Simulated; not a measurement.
Level of theory: DFT PBE, scalar-relativistic, plane waves, PAW. All cells share a 420 eV cutoff and Γ-centred k meshes spaced about 0.3 Å⁻¹ or finer (0.25 for metals, 2π included). No spin polarisation.

Temperature and zero-point effects are left out.

Two forms of Sc2SiF2 were relaxed alike.

1.

```
CELL_PARAMETERS angstrom
-1.64806 1.80474 6.04539
1.64806 -1.80474 6.04539
1.64806 1.80474 -6.04539
ATOMIC_POSITIONS crystal
Sc 0.86961 0.36961 0.50000
Sc 0.13039 0.63039 0.50000
Si 0.50000 0.00000 0.50000
F 0.25294 0.25294 0.00000
F 0.74706 0.74706 0.00000
```

2.

```
CELL_PARAMETERS angstrom
1.71619 0.99084 8.80931
-1.71619 0.99084 8.80931
0.00000 -1.98168 8.80931
ATOMIC_POSITIONS crystal
Sc 0.39950 0.39950 0.39950
Sc 0.60050 0.60050 0.60050
Si 0.00000 0.00000 0.00000
F 0.77329 0.77329 0.77329
F 0.22670 0.22670 0.22670
```

Problem. Which form is favoured at zero pressure, and by what margin per atom?

Solution. Cell 1 is lower, by 75 meV/atom. Cell 1 has space group Immm (No. 71), 14.4 Å³/atom and no gap on its mesh; cell 2 has space group R-3m (No. 166), 18.0 Å³/atom and no gap. The shortest distance is 2.22 Å (Sc–F) in cell 1 and 2.25 Å (Sc–F) in cell 2. In cell 1, Sc has 4 F at 2.22–2.29 Å and 4 Si at 2.91 Å; around Si lie 8 Sc at 2.91 Å and 2 Si at 3.30 Å; around F lie 4 Sc at 2.22–2.29 Å and 4 F at 2.45 Å. In cell 2, Sc is surrounded by 3 F at 2.25 Å and 3 Si at 2.64 Å; Si has 6 Sc at 2.64 Å; F is surrounded by 3 Sc at 2.25 Å. Both come from trial cells of a structure search.

No dispersion correction is applied, so the spacing and binding between layers, chains or molecules are poorly described (R-3m), and this can change margins and order among such cells. Trial moments fell under 0.15 μB along the way in Immm and R-3m; another start might hold them. With atoms moved at random, cell 1 came back. Cell 2 had no clear such test and can be a saddle point.

Wall times, where recorded: PBE single point (4 runs, 5 atoms), 16 to 39 s each on one thread; PBE cell relaxation (2 runs, 5 atoms), 3.6 to 5.5 min each on one thread; PBE phonon run, 5.2 min on 3 threads. They ran on Arm Neoverse V2. Launch command of the longest: `dft run input.yaml --threads 1 --pin off --max-ram 2560MiB --backend cpu --events-out ev --progress --plain --runs-dir out`. The times give a sense of scale, and aren't a controlled comparison. The hosts were shared with other jobs. The program was a development build.
